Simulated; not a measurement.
La₄Lu₂O₉ on the sites of the B-type structure (relaxed group Cm) at its r2SCAN geometry, run at 4 levels of theory. The cell comes from a prototype generator: it can be a known phase or a hypothetical one. No magnetic order is allowed.

The PBE+SOC input:
```yaml
crystal:
  lattice:
    - [7.3037575855, -1.8071599751, -0.0265185037]
    - [7.3037575855, 1.8071599751, -0.0265185037]
    - [-1.6227816503, 0.0, 8.8372763475]
  atoms:
    - { symbol: La, position: [0.3678149203, 0.3678149203, 0.5109266993] }
    - { symbol: La, position: [0.6366927028, 0.6366927028, 0.4869129462] }
    - { symbol: La, position: [0.9665701833, 0.9665701833, 0.1794591488] }
    - { symbol: La, position: [0.3044436775, 0.3044436775, 0.8633461837] }
    - { symbol: Lu, position: [0.6904477027, 0.6904477027, 0.1359573568] }
    - { symbol: Lu, position: [0.0295657326, 0.0295657326, 0.8201249207] }
    - { symbol: O, position: [0.8798706842, 0.8798706842, 0.7213599291] }
    - { symbol: O, position: [0.163792883, 0.163792883, 0.9778831185] }
    - { symbol: O, position: [0.2150558481, 0.2150558481, 0.6158770703] }
    - { symbol: O, position: [0.5385046189, 0.5385046189, 0.6814755568] }
    - { symbol: O, position: [0.4781872709, 0.4781872709, 0.3493023024] }
    - { symbol: O, position: [0.4903886884, 0.4903886884, -0.009852347] }
    - { symbol: O, position: [0.8137984332, 0.8137984332, 0.0354800921] }
    - { symbol: O, position: [0.7939270101, 0.7939270101, 0.3600065629] }
    - { symbol: O, position: [0.130939654, 0.130939654, 0.2717404595] }
kpoints:
  mp_grid: { grid: [8, 8, 4] }
  band_path:
    path:
      - [0.0, 0.0, 0.0]
      - [-0.2658424588, 0.2658424588, 0.0]
      - [0.2658424588, 0.7341575412, 0.0]
      - [0.5, 0.5, 0.0]
      - [0.5, 0.5, -0.5]
      - [0.2610986994, 0.7389013006, -0.5]
      - [-0.2610986994, 0.2610986994, -0.5]
      - [0.0, 0.0, -0.5]
      - [0.0, 0.5, -0.5]
      - [0.25, -0.25, 0.0]
    npoints: 1
hamiltonian:
  xc: pbe
scf:
  occupations: { method: fixed }
  n_extra_bands: 14
magnetization:
  noncollinear: true
  spin_orbit: true
output:
  forces: true
  stress: true
  eigenvalues: true
```

Main results, then, where recorded, the levels near the gap in eV from the Fermi energy (columns number the bands from 0), one row a point of the path (Γ, C, C₂, Y₂, M₂, D, D₂, A, L₂, Γ–C (0.94)):
```
Crystal: 15 atoms, lattice volume = 233.132 Å³
Symmetry: 2 space group operations + 2 with time reversal
Magnetic group: BNS 8.33 (UNI 40)
```
```
Basis set: ecut = 420 eV, 4547 PW (Γ), FFT grids on a1−a2, a2, a3
k-points: 78 of 256 (time reversal used)
SCF 1 converged in 14 iterations: F = -59656.208298 eV  dr2 = 4.87e-8
Free energy (F): -59656.208298 eV
Fermi energy:    10.453230 eV
--- Forces (eV/Å), atoms counted from 1 ---
  atom   1  La      0.00757      0.00000    -0.02894
  atom   2  La    -0.03028      0.00000      0.02042
  atom   3  La      0.03886      0.00000      0.00501
  atom   4  La    -0.00561      0.00000      0.01173
  atom   5  Lu    -0.03951      0.00000      0.00412
  atom   6  Lu      0.01449      0.00000    -0.03077
  atom   7  O     -0.09853      0.00000    -0.04252
  atom   8  O       0.08161      0.00000    -0.03187
  atom   9  O       0.00101      0.00000      0.00223
  atom  10  O       0.04428      0.00000    -0.10076
  atom  11  O     -0.01196      0.00000    -0.00605
  atom  12  O     -0.07538      0.00000      0.08655
  atom  13  O       0.09957      0.00000    -0.04379
  atom  14  O       0.04425      0.00000      0.08909
  atom  15  O     -0.07039      0.00000      0.06548
--- Stress (GPa, compression-positive) ---
        1.949158       0.000000      -0.002106
        0.000000       1.990025       0.000000
       -0.002106       0.000000       1.883582
  P = ⅓ Tr σ = 1.9409 GPa (19.409 kbar)
```

PBE+SOC gives an indirect gap of 3.19 eV, from Γ–C (0.94 of the way from Γ) to Y₂; the least direct gap is 3.37 eV at Y₂.

r2SCAN. Against the first input these blocks differ (the band path and keys that only write files left aside):
```yaml
hamiltonian:
  xc: r2scan
scf:
  occupations: { method: fixed }
  n_extra_bands: 7
```
(magnetization left out)

```
Basis set: ecut = 500 eV, 5945 PW (Γ), FFT grids on a1−a2, a2, a3
k-points: 78 of 256 (time reversal used)
SCF 1 converged in 10 iterations: F = -59695.220330 eV  dr2 = 5.03e-8
Free energy (F): -59695.220330 eV
Fermi energy:    10.128954 eV
--- Forces (eV/Å), atoms counted from 1 ---
  atom   1  La      0.00067      0.00000      0.00327
  atom   2  La    -0.00029      0.00000      0.00235
  atom   3  La      0.00076      0.00000    -0.00120
  atom   4  La      0.00040      0.00000    -0.00155
  atom   5  Lu      0.00178      0.00000    -0.00254
  atom   6  Lu    -0.00270      0.00000    -0.00199
  atom   7  O       0.00119      0.00000    -0.00005
  atom   8  O     -0.00085      0.00000      0.00199
  atom   9  O       0.00096      0.00000      0.00024
  atom  10  O       0.00062      0.00000    -0.00121
  atom  11  O     -0.00301      0.00000    -0.00012
  atom  12  O       0.00072      0.00000    -0.00020
  atom  13  O     -0.00221      0.00000      0.00050
  atom  14  O       0.00133      0.00000      0.00156
  atom  15  O       0.00074      0.00000    -0.00110
--- Stress (GPa, compression-positive) ---
        0.000232       0.000000       0.007417
        0.000000       0.000843       0.000000
        0.007417       0.000000       0.025793
  P = ⅓ Tr σ = 0.0090 GPa (0.090 kbar)
```
```tsv
band_69	band_70	band_71	band_72	band_73	band_74	band_75	band_76
-0.554	-0.483	-0.285	-0.225	-0.180	3.818	4.397	4.704
-0.531	-0.454	-0.323	-0.306	-0.004	4.610	4.958	5.033
-0.531	-0.454	-0.323	-0.306	-0.004	4.610	4.958	5.033
-0.610	-0.581	-0.555	-0.328	-0.179	3.643	4.594	4.864
-0.605	-0.558	-0.439	-0.313	-0.090	3.878	4.427	4.835
-0.529	-0.428	-0.345	-0.275	-0.017	4.637	4.998	5.082
-0.529	-0.428	-0.345	-0.275	-0.017	4.637	4.998	5.082
-0.566	-0.444	-0.411	-0.188	-0.171	4.114	4.424	4.610
-0.597	-0.451	-0.312	-0.261	-0.005	4.646	4.982	5.069
-0.551	-0.436	-0.324	-0.312	0.000	4.645	4.908	5.043
```

The r2SCAN gap is indirect, 3.64 eV (Γ–C (0.94 of the way from Γ) to Y₂), below the direct gap of 3.82 eV at Y₂. The mean stress is close to zero (0.01 GPa).

Task: Another run on the same cell gave
```
Basis set: ecut = 420 eV, 4547 PW (Γ), FFT grids on a1−a2, a2, a3
k-points: 14 of 32 (time reversal used)
SCF 1 stopped early in 3 iterations: F = -59600.679215 eV  dr2 = 8.24e-4
SCF 2 stopped early in 8 iterations: F = -59617.125228 eV  dr2 = 1.32e-5
hybrid outer 1: dexx = +1.140e-1 eV, tail = 1.24e-3 eV
SCF 3 converged in 8 iterations: F = -59617.118564 eV  dr2 = 1.34e-9
hybrid outer 2: dexx = +1.196e-5 eV, tail = 2.44e-7 eV, Δε = 7.02e-3 eV, ΔF = 7.87e-3 eV/Å
SCF 4 converged in 2 iterations: F = -59617.118561 eV  dr2 = 1.96e-9
hybrid outer 3: dexx = +5.109e-9 eV, tail = 4.71e-9 eV, Δε = 9.40e-5 eV, ΔF = 2.01e-4 eV/Å
Free energy (F): -59617.118561 eV
Fermi energy:    9.394353 eV
--- Forces (eV/Å), atoms counted from 1 ---
  atom   1  La    -0.04741      0.00000    -0.04662
  atom   2  La      0.02055      0.00000      0.04802
  atom   3  La      0.02258      0.00000      0.05315
  atom   4  La    -0.02305      0.00000      0.04602
  atom   5  Lu    -0.00872      0.00000      0.00289
  atom   6  Lu    -0.01381      0.00000      0.00390
  atom   7  O     -0.07885      0.00000    -0.04359
  atom   8  O       0.10876      0.00000    -0.05805
  atom   9  O     -0.00559      0.00000    -0.03847
  atom  10  O       0.02694      0.00000    -0.14416
  atom  11  O       0.00391      0.00000    -0.05358
  atom  12  O     -0.09728      0.00000      0.10731
  atom  13  O       0.16281      0.00000    -0.12258
  atom  14  O       0.06278      0.00000      0.19018
  atom  15  O     -0.13361      0.00000      0.05559
--- Stress (GPa, compression-positive) ---
       -0.342552       0.000000      -0.096344
        0.000000      -0.362432       0.000000
       -0.096344       0.000000      -0.545958
  P = ⅓ Tr σ = -0.4170 GPa (-4.170 kbar)
```
```tsv
band_69	band_70	band_71	band_72	band_73	band_74	band_75	band_76
-0.623	-0.457	-0.307	-0.261	-0.209	4.922	5.574	5.883
-0.554	-0.461	-0.368	-0.329	-0.006	5.774	6.156	6.330
-0.554	-0.461	-0.368	-0.329	-0.006	5.774	6.156	6.330
-0.665	-0.641	-0.613	-0.391	-0.227	4.713	5.776	6.172
-0.677	-0.588	-0.474	-0.326	-0.137	5.000	5.547	6.162
-0.564	-0.488	-0.359	-0.295	-0.013	5.815	6.232	6.363
-0.564	-0.488	-0.359	-0.295	-0.013	5.815	6.232	6.363
-0.643	-0.499	-0.420	-0.270	-0.164	5.301	5.560	5.815
-0.608	-0.497	-0.330	-0.275	-0.006	5.821	6.233	6.281
-0.570	-0.457	-0.358	-0.339	0.000	5.813	6.099	6.330
```
Which level of theory and mesh gave it?

Result: It is HSE06, judged by the exchange loop and the size of the gap (a near hybrid could fit too), on 4×4×2; the blocks that differ from the first input, but for the band path:
```yaml
kpoints:
  mp_grid: { grid: [4, 4, 2] }
hamiltonian:
  xc: hse06
scf:
  occupations: { method: fixed }
  n_extra_bands: 7
```
(magnetization left out)
HSE06 gives an indirect gap of 4.71 eV, from Γ–C (0.94 of the way from Γ) to Y₂; the least direct gap is 4.94 eV at Y₂. With the atoms held, the mean pressure is -0.4 GPa (compression positive). (The program warns that its thresholds are loose for a hybrid's stress.)

PBE0. Against the first input these blocks differ (the band path and keys that only write files left aside):
```yaml
kpoints:
  mp_grid: { grid: [4, 4, 2] }
hamiltonian:
  xc: pbe0
scf:
  occupations: { method: fixed }
  n_extra_bands: 7
```
(magnetization left out)

```
Basis set: ecut = 420 eV, 4547 PW (Γ), FFT grids on a1−a2, a2, a3
k-points: 14 of 32 (time reversal used)
SCF 1 stopped early in 3 iterations: F = -59600.677778 eV  dr2 = 8.26e-4
Exchange kernel: α = 0.2500, full range, Wigner–Seitz truncation, v(0) = 12583.4200 eV·Å³, q-mesh 4×4×2
SCF 2 stopped early in 8 iterations: F = -59609.096722 eV  dr2 = 1.74e-5
hybrid outer 1: dexx = +1.553e-1 eV, tail = 1.28e-3 eV
SCF 3 converged in 8 iterations: F = -59609.090766 eV  dr2 = 1.56e-9
hybrid outer 2: dexx = +1.092e-5 eV, tail = 4.98e-7 eV, Δε = 7.51e-3 eV, ΔF = 7.90e-3 eV/Å
SCF 4 converged in 2 iterations: F = -59609.090764 eV  dr2 = 3.10e-9
hybrid outer 3: dexx = +7.598e-9 eV, tail = 7.12e-9 eV, Δε = 9.37e-5 eV, ΔF = 2.26e-4 eV/Å
Free energy (F): -59609.090764 eV
Fermi energy:    9.005333 eV
--- Forces (eV/Å), atoms counted from 1 ---
  atom   1  La    -0.04562      0.00000    -0.04389
  atom   2  La      0.02328      0.00000      0.04705
  atom   3  La      0.01444      0.00000      0.04951
  atom   4  La    -0.02079      0.00000      0.04288
  atom   5  Lu    -0.01338      0.00000      0.00614
  atom   6  Lu    -0.00771      0.00000      0.00916
  atom   7  O     -0.07996      0.00000    -0.04506
  atom   8  O       0.10379      0.00000    -0.05751
  atom   9  O     -0.00543      0.00000    -0.03549
  atom  10  O       0.02522      0.00000    -0.14474
  atom  11  O       0.00278      0.00000    -0.05040
  atom  12  O     -0.09408      0.00000      0.10192
  atom  13  O       0.16235      0.00000    -0.11837
  atom  14  O       0.06112      0.00000      0.18281
  atom  15  O     -0.12603      0.00000      0.05602
--- Stress (GPa, compression-positive) ---
       -0.281274       0.000000      -0.086302
        0.000000      -0.268287       0.000000
       -0.086302       0.000000      -0.451881
  P = ⅓ Tr σ = -0.3338 GPa (-3.338 kbar)
```
```tsv
band_69	band_70	band_71	band_72	band_73	band_74	band_75	band_76
-0.625	-0.457	-0.308	-0.259	-0.208	5.665	6.333	6.626
-0.556	-0.462	-0.369	-0.330	-0.006	6.526	6.912	7.090
-0.556	-0.462	-0.369	-0.330	-0.006	6.526	6.912	7.090
-0.669	-0.642	-0.615	-0.391	-0.229	5.461	6.533	6.933
-0.678	-0.592	-0.473	-0.327	-0.134	5.751	6.306	6.921
-0.567	-0.489	-0.360	-0.296	-0.013	6.568	6.987	7.124
-0.567	-0.489	-0.360	-0.296	-0.013	6.568	6.987	7.124
-0.646	-0.497	-0.423	-0.270	-0.162	6.055	6.316	6.573
-0.609	-0.497	-0.332	-0.276	-0.006	6.573	6.990	7.039
-0.573	-0.458	-0.358	-0.340	0.000	6.566	6.854	7.091
```

PBE0 gives an indirect gap of 5.46 eV, from Γ–C (0.94 of the way from Γ) to Y₂; the least direct gap is 5.69 eV at Y₂. The mean stress, -0.3 GPa, is small, and the program warns that its thresholds are loose for a hybrid's stress.

Small level splittings and stresses of the hybrids carry the error of their coarser meshes.

Totals of different functionals, or with and without spin-orbit coupling, can't be compared.

Only the levels marked +SOC include spin-orbit coupling.

Cost: 7 timed runs behind this (inputs of 15 atoms) needed 9.4 s to 2.8 min of wall time each (median 37 s), on one NVIDIA H100 GPU, with 2 threads of AMD EPYC 7R13 (Zen 3). For example: PBE band structure, 9.4 s; r2SCAN single point, 12 s; r2SCAN relaxation, 37 s; PBE relaxation, 68 s; PBE0 single point, 2.6 min; HSE06 single point, 2.8 min. Each time covers all that its run computed. The hosts were shared, so the times are rough. The program was a development build.
